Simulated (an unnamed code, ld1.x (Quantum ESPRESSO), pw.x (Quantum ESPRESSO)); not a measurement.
## chromium (Cr): does the ultrasoft potential hold in the solid?

- Element: Cr
- Generator: ld1.x (Quantum ESPRESSO) 7.5
- Type: ultrasoft
- Functional: PBE
- Relativity: scalar-relativistic
- Frozen core: [Ne]
- Valence charge: 14
- Reference configuration: 3s2 3p6 3d5 4s1 4p0
- Partial waves: 3s (bound): rcut 1.65, rcutus 1.75 bohr; 4s (bound): rcut 1.65, rcutus 1.75 bohr; 3p (bound): rcut 1.35, rcutus 1.50 bohr; 4p (bound, empty): rcut 1.35, rcutus 1.50 bohr; 3d (bound): rcut 1.45, rcutus 1.85 bohr; 3d channel at 2.15 Ry: rcut 1.45, rcutus 1.85 bohr
- Local potential: all-electron potential smoothed inside 1.65 bohr (lloc = -1)
- Core correction: Bessel-smoothed model core inside 1.35 bohr
- Augmentation charge: PSQ, radius 1.35 bohr

Crystal test: diamond Cr in pw.x 7.5, no spin, 9³ k-points, Fermi–Dirac smearing 0.01 Ry, cutoffs 85/680 Ry. The lattice is a test structure that the element need not adopt, and mesh and smearing are coarse. Spin polarisation and strong correlation are left out, which matters for this element.

pw.x input:

```
&control
  calculation='scf', prefix='x', pseudo_dir='./', outdir='./tmp', tstress=.true., disk_io='low'
/
&system
  ibrav=0, nat=2, ntyp=1, ecutwfc=85, ecutrho=680, nbnd=23,
  occupations='smearing', smearing='fd', degauss=0.01
/
&electrons
  conv_thr=1e-09, mixing_beta=0.4, electron_maxstep=70
/
ATOMIC_SPECIES
Cr 1.0 Cr.UPF
CELL_PARAMETERS angstrom
  0.00000000 2.55300172 2.55300172
  2.55300172 0.00000000 2.55300172
  2.55300172 2.55300172 0.00000000
ATOMIC_POSITIONS crystal
Cr 0.0000 0.0000 0.0000
Cr 0.2500 0.2500 0.2500
K_POINTS automatic
9 9 9 0 0 0
```

```bash
pw.x < Cr.scf.in > Cr.scf.out
```

Question: How does the run end?

Answer: Failed (cdiaghg: S matrix not positive definite). The atomic test gives a lowest overlap eigenvalue of -0.22 in the s channel. The ghost test of this file was not conclusive. Its overlap operator is not positive definite. Atomic configuration tests: test run stopped at test 2 of 7 (negative rho). The log shows:

```
Message from routine setup:
     using ibrav=0 with symmetry is DISCOURAGED, use correct ibrav instead
     lattice parameter (alat)  =       6.8228  a.u.
     unit-cell volume          =     224.5846 (a.u.)^3
     number of electrons       =        28.00
     number of Kohn-Sham states=           23
     kinetic-energy cutoff     =      85.0000  Ry
     charge density cutoff     =     680.0000  Ry
     scf convergence threshold =      1.0E-09
     Exchange-correlation= PBE
     number of k points=    35  Fermi-Dirac smearing, width (Ry)=  0.0100
     iteration #  1     ecut=    85.00 Ry     beta= 0.40
     Error in routine cdiaghg (64):
     S matrix not positive definite
```
